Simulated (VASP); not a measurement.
# From VASP inputs to the unnamed code: MgSe (strained zincblende)

INCAR

```
LREAL = .FALSE.
ENCUT = 520
NBANDS = 11
ISMEAR = -1
PREC = Accurate
LELF = .TRUE.
EDIFF = 1E-7
ISIF = 2
LASPH = .TRUE.
LWAVE = .FALSE.
IBRION = -1
LCHARG = .TRUE.
NSW = 0
GGA = PE
SIGMA = 0.02
NELM = 120
```

KPOINTS

```
KPOINTS created by Atomic Simulation Environment
0
Gamma
8 8 8
0 0 0
```

KPOINTS_OPT

```
special points
6
Reciprocal
0.0000000000 0.0000000000 0.0000000000 1
-0.5000000000 -0.5000000000 0.0000000000 1
-0.3750000000 -0.3750000000 0.2500000000 1
-0.3750000000 0.0000000000 0.3750000000 1
0.0000000000 0.0000000000 0.5000000000 1
-0.5000000000 -0.2500000000 0.2500000000 1
```

POSCAR

```
Mg Se
 1.0000000000000000
     0.0000000000000000    2.9438060713000000    3.0133381735999998
     2.9438060713000000    0.0000000000000000    3.0133381735999998
     2.9438060713000000    2.9438060713000000    0.0000000000000000
 Mg  Se
   1   1
Cartesian
  0.0000000000000000  0.0000000000000000  0.0000000000000000
  1.4719030356500000  1.4719030356500000  1.5066690867999999
```

VASP ran with the recommended PBE PAW datasets (8 valence electrons in the cell).

Translate these files to an unnamed-code input.



```yaml
crystal:
  lattice:
    - [0.0, 2.9438060713, 3.0133381736]
    - [2.9438060713, 0.0, 3.0133381736]
    - [2.9438060713, 2.9438060713, 0.0]
  atoms:
    - { symbol: Mg, position: [0.0, 0.0, 0.0] }
    - { symbol: Se, position: [0.25, 0.25, 0.25] }
kpoints:
  mp_grid: { grid: [8, 8, 8] }
  band_path:
    path:
      - [0.0, 0.0, 0.0]
      - [-0.5, -0.5, 0.0]
      - [-0.375, -0.375, 0.25]
      - [-0.375, 0.0, 0.375]
      - [0.0, 0.0, 0.5]
      - [-0.5, -0.25, 0.25]
    npoints: 1
hamiltonian:
  xc: pbe
scf:
  occupations: { method: fermi_dirac, width: 0.02 }
  n_extra_bands: 4
output:
  forces: true
  stress: true
  eigenvalues: true
```

Other inputs would serve too.

```
                              VASP  unnamed
gap between bands v and c  2.64 eV  2.65 eV
         least direct gap  2.64 eV  2.65 eV
                 pressure  1.4 GPa  1.5 GPa
```

Each program uses its own PAW datasets. VASP's cell holds 8 valence electrons and the unnamed code's 26. The unnamed code's stress includes a Pulay correction; VASP's doesn't.

The PBE single point behind this (2 atoms in its input) took 21 s of wall time on one MPI rank of Intel Xeon Platinum 8488C. Launch command: `mpirun -np 1 vasp_std`. The host was shared with other jobs.
